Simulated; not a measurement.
The system is CuO.

```
CELL_PARAMETERS angstrom
3.17550 0.00000 0.00000
0.00000 3.17550 0.00000
0.00000 0.00000 4.64953
ATOMIC_POSITIONS crystal
Cu 0.00000 0.00000 0.00000
Cu 0.50000 0.50000 0.00000
O 0.50000 0.00000 0.26700
O 0.00000 0.50000 0.73300
```

The cell was built by a generator and needn't be a form met in nature.

```yaml
Program: an electronic-structure code
Task: relaxation of cell and atoms
Functional: LDA
Potentials_or_basis: built-in PAW
Cutoff: "420 eV (not typed: the program's choice for these potentials)"
k_mesh: 8 × 8 × 6
Occupations: fermi-dirac, width 0.05 eV
Spin: no spin polarisation
```

At the start: volume 11.72 Å³/atom.

**Question.** How do energy, volume and symmetry change on relaxing?

**Answer.** It ends after 21 steps and the volume is 11.07 Å³/atom (-5.6 %); space group P4/mmm (No. 123, to 0.05 Å).

The path:
```csv
step,energy change (eV),largest force (eV/Å),volume (Å³)
1,0.0000,1.7020,46.88
2,-0.5244,1.3845,47.20
3,-1.0152,0.8221,47.38
4,-1.3792,0.6611,48.55
5,-1.5506,0.4293,47.04
6,-1.7114,0.4793,45.28
7,-1.9369,0.7087,43.50
8,-2.1307,0.8254,41.75
9,-2.3157,0.5103,39.73
10,-2.4123,0.2424,42.08
11,-2.4324,0.0019,43.17
12,-2.4396,0.0003,43.57
13,-2.4396,0.0021,43.59
14,-2.7391,0.0102,43.59
15,-2.7946,0.0175,43.98
16,-2.7950,0.0060,44.69
17,-2.7984,0.0025,44.20
18,-2.7977,0.0005,44.33
19,-2.8022,0.0005,44.33
20,-2.8027,0.0003,44.26
21,-2.8024,0.0003,44.26
```

Final structure:
```
Cu O
1.0
     3.79563    0.00000    0.00000
     0.00000    3.79563    0.00000
     0.00000    0.00000    3.07227
Cu O
2 2
Cartesian
  0.0000 0.0000 0.0000
  1.8978 1.8978 0.0000
  1.8978 0.0000 0.0005
  0.0000 1.8978 3.0718
```

Caveat: the plane-wave basis is chosen anew once the cell has moved, so the energies of steps on either side of that aren't comparable; the pressure holds a Pulay correction of +0.8 GPa for the finite cutoff; the run has no spin polarisation; the PAW data sets come from PBE, with cores solved anew for the run's functional, which leaves a small shift of forces and pressure.

Timing: the LDA cell relaxation behind this (4 atoms in its input) needed 68 s on 2 threads of Arm Neoverse V1, with a peak memory of 0.36 GiB. Command: `dft run input.yaml --threads 2 --pin off --max-ram 5632MiB --backend cpu --events-out ev --progress --plain --runs-dir out`. The host was shared, and the program was a development build.
